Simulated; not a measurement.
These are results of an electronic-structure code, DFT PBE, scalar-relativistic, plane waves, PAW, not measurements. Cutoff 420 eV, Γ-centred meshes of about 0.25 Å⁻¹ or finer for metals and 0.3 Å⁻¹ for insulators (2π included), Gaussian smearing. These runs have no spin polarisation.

This relaxed Ga5Mo cell comes from a structure search over trial cells.

```cif
data_structure
_symmetry_space_group_name_H-M 'P 1'
_symmetry_Int_Tables_number 1
_cell_length_a 3.5078
_cell_length_b 3.5078
_cell_length_c 8.0377
_cell_angle_alpha 90.000
_cell_angle_beta 90.000
_cell_angle_gamma 90.000
_cell_volume 98.90
loop_
_atom_site_label
_atom_site_type_symbol
_atom_site_fract_x
_atom_site_fract_y
_atom_site_fract_z
_atom_site_occupancy
Ga1 Ga 0.50000 0.50000 0.15822 1
Ga2 Ga 0.00000 0.00000 0.32994 1
Ga3 Ga 0.50000 0.50000 0.84178 1
Ga4 Ga 0.00000 0.00000 0.67006 1
Ga5 Ga 0.50000 0.50000 0.50000 1
Mo1 Mo 0.00000 0.00000 0.00000 1
```

Problem. Does it survive phonon and random-displacement tests?

Solution. As far as tested, yes. The phonons on a 2×2×1 q mesh of the computed 6-atom cell show no imaginary mode. (Phonon run: 10×10×4 k mesh, Gaussian smearing of 0.10 eV.) After random moves of the atoms it relaxes back. The optical modes at Γ run from 72 to 224 cm⁻¹, and the highest mode on the mesh lies at 234 cm⁻¹. Around Ga on a site of symmetry 4mm lie 1 Ga at 2.54 Å, 5 Ga at 2.75–2.84 Å and 4 Mo at 2.79 Å; Ga on a second site of symmetry 4mm is surrounded by 1 Mo at 2.65 Å and 9 Ga at 2.73–2.84 Å; around Ga on a site of symmetry 4/mmm lie 10 Ga at 2.75–2.83 Å and 4 Ga at 3.51 Å; Mo is surrounded by 10 Ga at 2.65–2.79 Å.

Phonons of metals hang on the k mesh and the smearing.

Wall-clock times, where recorded: PBE cell relaxation (6 atoms), 1.7 min on one thread; PBE phonon run, 8.1 min on 3 threads. They ran on Intel Xeon Platinum 8259CL (Skylake/Cascade Lake). Launch command of the longer: `dft run input.yaml --threads 3 --pin off --max-ram 7680MiB --backend cpu --events-out ev --progress --plain --runs-dir out`. This isn't a like-for-like benchmark. The hosts were shared with other jobs. The program was a development build.
